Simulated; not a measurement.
# Ba2LuOsO6: reading a single point

```xyz
10
Lattice="0.0000 4.1364 4.1364 4.1364 0.0000 4.1364 4.1364 4.1364 0.0000" Properties=species:S:1:pos:R:3 pbc="T T T"
Os    0.0000    0.0000    0.0000
Lu    4.1364    4.1364    4.1364
Ba    2.0682    2.0682    2.0682
Ba    6.2047    6.2047    6.2047
O     1.9364    4.1364    4.1364
O     6.3364    4.1364    4.1364
O     4.1364    1.9364    4.1364
O     4.1364    6.3364    4.1364
O     4.1364    4.1364    1.9364
O     4.1364    4.1364    6.3364
```

Method: PBE, with U_eff = 2.83 eV on Os d (all-electron-ortho-atomic projectors), collinear spin; PAW, plane waves to 420 eV, 5×5×5 Γ-centred mesh, gaussian occupations (width 0.0873 eV), atoms fixed.

Magnetic state (reached from a saved solution, and it need not be the lowest): Os1 up.

**Band edges.** Within 0.7 eV of the edges, the states project mainly on O p (57 %) and Os d (36 %) below the gap and on Os d (61 %) and O p (22 %) above it.
**Electronic structure.** The gap on the k mesh is 0.82 eV; the mesh may miss the band edges, so the true gap of this level can be smaller.
**Moments.** Os1 +2.00 μB of spin moment in Bader basins; net size 3.00 μB a cell.
**Contacts.** Os–O at 1.94 Å: least valence density 1.01 e/Å³ and ELF 0.27 there. Lu–O at 2.20 Å: least valence density 0.48 e/Å³ and ELF 0.13 there. Ba–O at 2.93 Å: least valence density 0.14 e/Å³ and ELF 0.08 there, a closed-shell (ionic or weak) contact. These are pseudo-fields; inside the PAW spheres they differ from the all-electron ones.
**Charges.** Bader charges in e: Ba +1.53, Lu +2.11, Os +2.31, O -1.25. In the mean Os gives up most and O takes most.
**Forces.** The largest is on O6 (and as large on other atoms): 1.28 eV/Å, components (-1.28, 0.00, 0.00). It makes 180° with the line to a nearest neighbour, Os1 at 1.94 Å, pointing away from it.
**Stress.** The pressure is 7.0 GPa (compression positive), so with the atoms held at these fractions the cell would first expand; the forces are large, so a full relaxation may end otherwise.

Origin: a known structure type with other elements, at an estimated volume, so it need not be a known compound. Caveats: an odd or shifted mesh can miss the band edges, so this level's true gap may be smaller; no spin-orbit coupling, which can shift this gap by tenths of an eV.

Time and hardware: the run behind this (10 atoms in its input) took 39 s (wall time) on 2 threads (processor not recorded). The program was a development build.
